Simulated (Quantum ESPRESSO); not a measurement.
# TiTe (Fm-3m) in Quantum ESPRESSO: further runs

The runs below take TiTe through phonons, with LDA.

Everything below comes from runs of Quantum ESPRESSO 7.5. Logs are shortened: lines on timing, memory, paths and dates and some standing lists are left out, and cuts for length are marked.

### 1 Starting point

The structure is cubic, space group Fm-3m (No. 225). Conventional cell: a = 6.100 Å, b = 6.100 Å, c = 6.100 Å, α = 90.00°, β = 90.00°, γ = 90.00°. Ti (site symmetry m-3m) is surrounded by 6 Te at 3.05 Å. Te (site symmetry m-3m) is surrounded by 6 Ti at 3.05 Å.

The cell comes from a database or a generator and needn't be the stable form of this composition.

### 2 Phonons, LDA, target pressure 50 GPa, at which the enthalpy is minimised

Contents of pw.in:

```
&CONTROL
  calculation = 'scf'
  prefix = 'pwscf'
  outdir = './tmp'
  pseudo_dir = './pseudo'
  tprnfor = .true.
  tstress = .true.
  disk_io = 'low'
/
&SYSTEM
  ibrav = 0
  A = 4.31344585
  nat = 2
  ntyp = 2
  ecutwfc = 45
  ecutrho = 360
  nbnd = 15
  occupations = 'smearing'
  smearing = 'mv'
  degauss = 0.01469973
/
&ELECTRONS
  conv_thr = 4d-10
  electron_maxstep = 120
  mixing_beta = 0.5
/
ATOMIC_SPECIES
Ti    47.8670 ti_lda_v1.4.uspp.F.UPF
Te   127.6000 te_lda_v1.uspp.F.UPF
CELL_PARAMETERS alat
   0.0000000000    0.7071067810    0.7071067810
   0.7071067810    0.0000000000    0.7071067810
   0.7071067810    0.7071067810    0.0000000000
ATOMIC_POSITIONS alat
Ti     0.7071067810    0.7071067810    0.7071067810
Te     0.0000000000    0.0000000000    0.0000000000
K_POINTS automatic
8 8 8 0 0 0
```

Contents of relax.in:

```
&CONTROL
  calculation = 'vc-relax'
  prefix = 'pwscf'
  outdir = './tmp'
  pseudo_dir = './pseudo'
  tprnfor = .true.
  tstress = .true.
  disk_io = 'low'
  nstep = 40
  forc_conv_thr = 0.0001
  etot_conv_thr = 1d-06
/
&SYSTEM
  ibrav = 0
  A = 4.31344585
  nat = 2
  ntyp = 2
  ecutwfc = 45
  ecutrho = 360
  nbnd = 15
  occupations = 'smearing'
  smearing = 'mv'
  degauss = 0.01469973
/
&ELECTRONS
  conv_thr = 4d-10
  electron_maxstep = 120
  mixing_beta = 0.5
/
&IONS
  ion_dynamics = 'bfgs'
/
&CELL
  cell_dynamics = 'bfgs'
  press = 500
  press_conv_thr = 0.2
/
ATOMIC_SPECIES
Ti    47.8670 ti_lda_v1.4.uspp.F.UPF
Te   127.6000 te_lda_v1.uspp.F.UPF
CELL_PARAMETERS alat
   0.0000000000    0.7071067810    0.7071067810
   0.7071067810    0.0000000000    0.7071067810
   0.7071067810    0.7071067810    0.0000000000
ATOMIC_POSITIONS alat
Ti     0.7071067810    0.7071067810    0.7071067810
Te     0.0000000000    0.0000000000    0.0000000000
K_POINTS automatic
8 8 8 0 0 0
```

Contents of scf2.in:

```
&CONTROL
  calculation = 'scf'
  prefix = 'pwscf'
  outdir = './tmp'
  pseudo_dir = './pseudo'
  tprnfor = .true.
  tstress = .true.
  disk_io = 'low'
/
&SYSTEM
  ibrav = 0
  A = 3.5561975
  nat = 2
  ntyp = 2
  ecutwfc = 45
  ecutrho = 360
  nbnd = 15
  occupations = 'smearing'
  smearing = 'mv'
  degauss = 0.01469973
/
&ELECTRONS
  conv_thr = 1d-13
  electron_maxstep = 120
  mixing_beta = 0.5
  startingpot = 'file'
  startingwfc = 'file'
/
ATOMIC_SPECIES
Ti    47.8670 ti_lda_v1.4.uspp.F.UPF
Te   127.6000 te_lda_v1.uspp.F.UPF
CELL_PARAMETERS alat
   0.0000000000    0.7071067819    0.7071067819
   0.7071067819    0.0000000000    0.7071067819
   0.7071067819    0.7071067819    0.0000000000
ATOMIC_POSITIONS alat
Ti     0.7071067819    0.7071067819    0.7071067819
Te     0.0000000000    0.0000000000    0.0000000000
K_POINTS automatic
8 8 8 0 0 0
```

Contents of ph.in:

```
phonons of TiTe
&INPUTPH
  prefix = 'pwscf'
  outdir = './tmp'
  tr2_ph = 1d-18
  fildyn = 'dyn'
  niter_ph = 90
  alpha_mix(1) = 0.4
/
0.0000000000 0.0000000000 0.0000000000
```

Contents of dynmat.in:

```
&INPUT
  fildyn = 'dyn'
  asr = 'crystal'
  filout = 'dynmat.disp'
  fileig = 'dynmat.eig'
/
```

Potentials or basis: GBRV 1.5 LDA.

Run with:

```bash
OMP_NUM_THREADS=1 pw.x -in pw.in > pw.out
OMP_NUM_THREADS=1 pw.x -in relax.in > relax.out
OMP_NUM_THREADS=1 pw.x -in scf2.in > scf2.out
OMP_NUM_THREADS=1 ph.x -in ph.in > ph.out
OMP_NUM_THREADS=1 dynmat.x -in dynmat.in > dynmat.out
```

pw.out:

```text
This program is part of the open-source Quantum ESPRESSO suite
     for quantum simulation of materials; please cite
[... 9 lines left out ...]
     --------------------
     sticks:   dense  smooth     PW     G-vecs:    dense   smooth      PW
     Sum        1651     823    253                44375    15593    2685

     Using Slab Decomposition

     bravais-lattice index     =            0
     lattice parameter (alat)  =       8.1512  a.u.
     unit-cell volume          =     382.9611 (a.u.)^3
     number of atoms/cell      =            2
     number of atomic types    =            2
     number of electrons       =        18.00
     number of Kohn-Sham states=           15
     kinetic-energy cutoff     =      45.0000  Ry
     charge density cutoff     =     360.0000  Ry
     scf convergence threshold =      4.0E-10
     mixing beta               =       0.5000
     number of iterations used =            8  plain     mixing
     Exchange-correlation= SLA  PZ   NOGX NOGC
                           (   1   1   0   0   0   0   0)

     celldm(1)=   8.151231  celldm(2)=   0.000000  celldm(3)=   0.000000
     celldm(4)=   0.000000  celldm(5)=   0.000000  celldm(6)=   0.000000

     crystal axes: (cart. coord. in units of alat)
               a(1) = (   0.000000   0.707107   0.707107 )
               a(2) = (   0.707107   0.000000   0.707107 )
               a(3) = (   0.707107   0.707107   0.000000 )

     reciprocal axes: (cart. coord. in units 2 pi/alat)
               b(1) = ( -0.707107  0.707107  0.707107 )
               b(2) = (  0.707107 -0.707107  0.707107 )
               b(3) = (  0.707107  0.707107 -0.707107 )

     PseudoPot. # 1 for Ti read from file:
     ti_lda_v1.4.uspp.F.UPF
     Pseudo is Ultrasoft + core correction, Zval = 12.0
     Generated by new atomic code, or converted to UPF format
     Using radial grid of  851 points,  6 beta functions with:
                l(1) =   0
                l(2) =   0
                l(3) =   1
                l(4) =   1
                l(5) =   2
                l(6) =   2
     Q(r) pseudized with  6 coefficients,  rinner =    1.000   1.000   1.000
                                                       1.000   1.000

     PseudoPot. # 2 for Te read from file:
     te_lda_v1.uspp.F.UPF
     Pseudo is Ultrasoft + core correction, Zval =  6.0
     Generated by new atomic code, or converted to UPF format
     Using radial grid of  891 points,  5 beta functions with:
                l(1) =   0
                l(2) =   0
                l(3) =   1
                l(4) =   1
                l(5) =   2
     Q(r) pseudized with  6 coefficients,  rinner =    1.800   1.800   1.800
                                                       1.800   1.800

     atomic species   valence    mass     pseudopotential
     Ti               12.00    47.86700     Ti( 1.00)
     Te                6.00   127.60000     Te( 1.00)

     48 Sym. Ops., with inversion, found

   Cartesian axes

     site n.     atom                  positions (alat units)
         1        Ti     tau(   1) = (   0.7071068   0.7071068   0.7071068  )
         2        Te     tau(   2) = (   0.0000000   0.0000000   0.0000000  )

     number of k points=    29  Marzari-Vanderbilt smearing, width (Ry)=  0.0147
                       cart. coord. in units 2pi/alat
        k(    1) = (   0.0000000   0.0000000   0.0000000), wk =   0.0039062
        k(    2) = (   0.0883883   0.0883883  -0.0883883), wk =   0.0312500
        k(    3) = (   0.1767767   0.1767767  -0.1767767), wk =   0.0312500
        k(    4) = (   0.2651650   0.2651650  -0.2651650), wk =   0.0312500
        k(    5) = (  -0.3535534  -0.3535534   0.3535534), wk =   0.0156250
        k(    6) = (   0.1767767   0.0000000   0.0000000), wk =   0.0234375
[... 21 lines left out ...]
        k(   28) = (  -0.7071068   0.1767767   0.0000000), wk =   0.0468750
        k(   29) = (  -0.7071068   0.3535534   0.0000000), wk =   0.0234375

     Dense  grid:    44375 G-vectors     FFT dimensions: (  50,  50,  50)

     Smooth grid:    15593 G-vectors     FFT dimensions: (  36,  36,  36)

     Check: negative core charge=   -0.000004

     Initial potential from superposition of free atoms

     starting charge      16.9998, renormalised to      18.0000

     negative rho (up, down):  5.851E-04 0.000E+00
     Starting wfcs are   14 randomized atomic wfcs +    1 random wfcs

     Self-consistent Calculation

     iteration #  1     ecut=    45.00 Ry     beta= 0.50
     Davidson diagonalization with overlap
     ethr =  1.00E-02,  avg # of iterations =  4.6

     negative rho (up, down):  5.349E-04 0.000E+00

     total energy              =    -145.70105664 Ry
     estimated scf accuracy    <       0.18502604 Ry

     iteration #  2     ecut=    45.00 Ry     beta= 0.50
     Davidson diagonalization with overlap
     ethr =  1.03E-03,  avg # of iterations =  3.3
[... 19 lines left out ...]
     negative rho (up, down):  3.349E-04 0.000E+00

     total energy              =    -145.77540385 Ry
     estimated scf accuracy    <       0.00075228 Ry

     iteration #  5     ecut=    45.00 Ry     beta= 0.50
     Davidson diagonalization with overlap
     c_bands:  1 eigenvalues not converged
     ethr =  4.18E-06,  avg # of iterations =  5.2

     negative rho (up, down):  3.257E-04 0.000E+00

     total energy              =    -145.77557915 Ry
     estimated scf accuracy    <       0.00011853 Ry

     iteration #  6     ecut=    45.00 Ry     beta= 0.50
     Davidson diagonalization with overlap
     ethr =  6.58E-07,  avg # of iterations =  1.8
[... 33 lines left out ...]
     iteration # 10     ecut=    45.00 Ry     beta= 0.50
     Davidson diagonalization with overlap
     ethr =  6.69E-12,  avg # of iterations =  3.6

     negative rho (up, down):  3.261E-04 0.000E+00

     End of self-consistent calculation

          k = 0.0000 0.0000 0.0000 (  1917 PWs)   bands (ev):

   -49.4313 -25.9853 -25.9853 -25.9853  -4.6774   6.4694   6.4694   6.4694
     7.4460   7.4460   7.4460   7.5599   7.5599   9.2689  15.1983

          k = 0.0884 0.0884-0.0884 (  1952 PWs)   bands (ev):

   -49.4312 -25.9869 -25.9855 -25.9855  -4.5681   5.3789   5.9717   5.9717
     7.5540   7.5540   7.6557   8.1566   8.1566  10.1755  14.0871

          k = 0.1768 0.1768-0.1768 (  1949 PWs)   bands (ev):
[... 6 lines left out ...]
   -49.4308 -25.9945 -25.9862 -25.9862  -3.9365   2.7133   4.9329   4.9329
     8.0775   8.0775   8.1394   9.9072   9.9072  10.4402  12.6578

          k =-0.3536-0.3536 0.3536 (  1946 PWs)   bands (ev):

   -49.4307 -25.9961 -25.9863 -25.9863  -3.7737   2.2741   4.7911   4.7911
     8.2098   8.2098   8.3573   9.9944  10.3142  10.3142  12.1081

          k = 0.1768 0.0000 0.0000 (  1957 PWs)   bands (ev):

   -49.4312 -25.9867 -25.9859 -25.9859  -4.5344   5.1190   6.0079   6.0079
     7.3105   7.6087   7.9348   7.9348   8.1128  10.6825  14.1772

          k = 0.2652 0.0884-0.0884 (  1961 PWs)   bands (ev):

   -49.4310 -25.9895 -25.9864 -25.9861  -4.3113   4.1298   5.3807   5.5338
     7.3955   7.7961   8.0547   8.4338   8.8476  11.7756  12.8482

          k = 0.3536 0.1768-0.1768 (  1962 PWs)   bands (ev):
[... 11 lines left out ...]
   -49.4307 -25.9948 -25.9876 -25.9863  -3.8136   2.6029   4.6167   4.8232
     8.0949   8.1036   8.2858   9.1872  10.1979  10.7717  12.6119

          k =-0.0884-0.2652 0.2652 (  1949 PWs)   bands (ev):

   -49.4309 -25.9920 -25.9873 -25.9858  -4.0963   3.3979   4.9621   5.0726
     7.8295   7.8962   8.1804   8.6437   9.9429  11.3172  13.1093

          k = 0.0000-0.1768 0.1768 (  1955 PWs)   bands (ev):

   -49.4311 -25.9887 -25.9865 -25.9854  -4.4007   4.4915   5.5113   5.5618
     7.6095   7.7544   8.0102   8.0181   9.0564  11.1211  13.6567

          k = 0.3536 0.0000 0.0000 (  1964 PWs)   bands (ev):

   -49.4309 -25.9900 -25.9873 -25.9873  -4.1829   3.7987   5.4644   5.4644
     7.0042   7.7291   8.3985   8.3985   8.4764  11.2950  13.5687

          k = 0.4419 0.0884-0.0884 (  1963 PWs)   bands (ev):

   -49.4308 -25.9923 -25.9880 -25.9878  -3.9489   3.3091   4.8780   5.1706
     7.1438   7.9820   8.3745   8.5299   8.9947  10.3739  13.2382

          k =-0.1768-0.5303 0.5303 (  1949 PWs)   bands (ev):

   -49.4307 -25.9939 -25.9892 -25.9878  -3.7361   2.9641   4.2159   4.8989
     7.5209   8.2760   8.3580   8.8123   9.0007  10.4862  13.0026

          k =-0.0884-0.4419 0.4419 (  1952 PWs)   bands (ev):

   -49.4306 -25.9938 -25.9902 -25.9872  -3.6923   2.8922   3.9766   4.7861
     7.9617   8.1832   8.2556   8.6791   9.5007  10.8574  13.2548

          k = 0.0000-0.3536 0.3536 (  1947 PWs)   bands (ev):

   -49.4307 -25.9928 -25.9896 -25.9863  -3.8522   3.0614   4.2986   4.8568
     7.9818   8.1394   8.2899   8.4339  10.1187  11.1784  13.1678

          k = 0.5303 0.0000-0.0000 (  1964 PWs)   bands (ev):

   -49.4307 -25.9932 -25.9886 -25.9886  -3.8301   3.1772   5.1443   5.1443
     6.7237   7.8534   8.4626   8.4626   8.7876   9.2124  13.2889

          k =-0.0884-0.6187 0.6187 (  1961 PWs)   bands (ev):

   -49.4306 -25.9939 -25.9896 -25.9888  -3.7029   3.1362   4.5238   4.9962
     6.9672   8.1092   8.3984   8.4200   8.6581   9.3552  13.2631

          k =-0.0000-0.5303 0.5303 (  1938 PWs)   bands (ev):

   -49.4306 -25.9930 -25.9914 -25.9882  -3.6451   3.3882   3.6055   4.8481
     7.4326   8.3061   8.4257   8.4574   8.7150  10.2805  13.4686

          k =-0.7071 0.0000 0.0000 (  1964 PWs)   bands (ev):

   -49.4306 -25.9945 -25.9892 -25.9892  -3.6874   3.0644   5.0440   5.0440
     6.6141   7.9061   8.3658   8.4219   8.4219   8.9244  13.2100

          k = 0.3536 0.1768-0.0000 (  1959 PWs)   bands (ev):

   -49.4309 -25.9914 -25.9879 -25.9864  -4.0793   3.5181   4.9693   5.1013
     7.5110   7.9395   8.3005   8.3883   9.4052  11.7051  12.5096

          k =-0.2652-0.4419 0.6187 (  1946 PWs)   bands (ev):
[... 11 lines left out ...]
   -49.4306 -25.9932 -25.9894 -25.9882  -3.7721   3.1606   4.5913   4.7340
     7.3377   8.0774   8.3491   8.4599   8.9887  10.1640  13.3571

          k =-0.0884-0.4419 0.6187 (  1945 PWs)   bands (ev):

   -49.4306 -25.9931 -25.9908 -25.9885  -3.6541   3.2438   3.9105   4.5641
     7.6791   8.2096   8.3250   8.5172   8.6570  11.0620  13.2901

          k = 0.0000-0.3536 0.5303 (  1948 PWs)   bands (ev):

   -49.4306 -25.9927 -25.9912 -25.9878  -3.6743   3.1610   3.8615   4.6066
     8.0189   8.0486   8.2818   8.4603   9.0447  11.7736  12.6157

          k =-0.7071 0.1768 0.0000 (  1950 PWs)   bands (ev):

   -49.4306 -25.9937 -25.9900 -25.9892  -3.6542   3.2283   4.4657   4.4828
     7.2707   8.0619   8.3703   8.4224   8.5027   9.9275  13.3318

          k =-0.7071 0.3536 0.0000 (  1964 PWs)   bands (ev):

   -49.4306 -25.9919 -25.9919 -25.9892  -3.6201   3.7139   3.7139   4.0737
     8.0552   8.0552   8.1180   8.4230   8.4963  12.0506  13.1010

     the Fermi energy is     7.9212 ev

!    total energy              =    -145.77559822 Ry
     estimated scf accuracy    <          3.0E-11 Ry
     smearing contrib. (-TS)   =      -0.00162205 Ry
     internal energy E=F+TS    =    -145.77397618 Ry

     The total energy is F=E-TS. E is the sum of the following terms:
     one-electron contribution =     -65.30081535 Ry
     hartree contribution      =      36.86299360 Ry
     xc contribution           =     -32.13210035 Ry
     ewald contribution        =     -85.20405409 Ry

     convergence has been achieved in  10 iterations

     negative rho (up, down):  3.261E-04 0.000E+00

     Forces acting on atoms (cartesian axes, Ry/au):

     atom    1 type  1   force =     0.00000000    0.00000000   -0.00000000
     atom    2 type  2   force =     0.00000000    0.00000000   -0.00000000

     Total force =     0.000000     Total SCF correction =     0.000000

     Computing stress (Cartesian axis) and pressure

     negative rho (up, down):  3.261E-04 0.000E+00
          total   stress  (Ry/bohr**3)                   (kbar)     P=     -146.38
  -0.00099509  -0.00000000  -0.00000000         -146.38       -0.00       -0.00
  -0.00000000  -0.00099509  -0.00000000           -0.00     -146.38       -0.00
  -0.00000000  -0.00000000  -0.00099509           -0.00       -0.00     -146.38

=------------------------------------------------------------------------------=
   JOB DONE.
=------------------------------------------------------------------------------=
```

Wall time 3.8 min (1 thread of Intel Xeon Platinum 8375C at 2.90GHz (Ice Lake), shared host); peak memory 0.21 GiB.

Results:

```
Free energy                            : -1983.0289 eV
Relaxed volume                         : 15.90 Å³/atom
Relaxed cell                           : a = 3.556 Å, b = 3.556 Å, c = 3.556 Å, α = 60.00°, β = 60.00°, γ = 60.00°
Space group after relaxing (to 0.05 Å) : Fm-3m (No. 225)
Pressure after relaxing                : 50.0 GPa
Band gap on the k mesh                 : none (metal or under the smearing width)
Highest phonon frequency at Γ          : 357 cm⁻¹
```

The path:
```csv
step,energy change (eV),largest force (eV/Å),pressure (GPa),volume (Å³)
1,0.0000,0.0000,-14.64,56.75
2,-0.8627,0.0000,5.19,40.03
3,4.8004,0.0000,168.47,24.55
4,0.0715,0.0000,41.82,32.77
5,0.4463,0.0000,52.85,31.49
6,0.3440,0.0000,49.90,31.81
7,0.3475,0.0000,50.00,31.80
```

Final structure:
```
Ti Te
1.0
     0.00000    2.51461    2.51461
     2.51461    0.00000    2.51461
     2.51461    2.51461    0.00000
Ti Te
1 1
Direct
  0.50000 0.50000 0.50000
  0.00000 0.00000 0.00000
```

Phonon frequencies in cm⁻¹ (negative: imaginary):
| q point | frequencies |
| --- | --- |
| (0.000, 0.000, 0.000) | -7 -7 -7 357 357 357 |

Optical modes at Γ, degenerate ones joined:
| cm⁻¹ | components | symmetry | active in |
| --- | --- | --- | --- |
| 357 | 3 | T1u | IR |

Caveat: the mesh is thin for the phonons of a metal; the volume moved by over 15 % at a fixed basis, so the end points are rough; the cell is more than 3 GPa from zero pressure, which shifts response properties. Spin-orbit coupling is left out, which matters for the levels of Te.

(Part 1 of 2 ends here.)
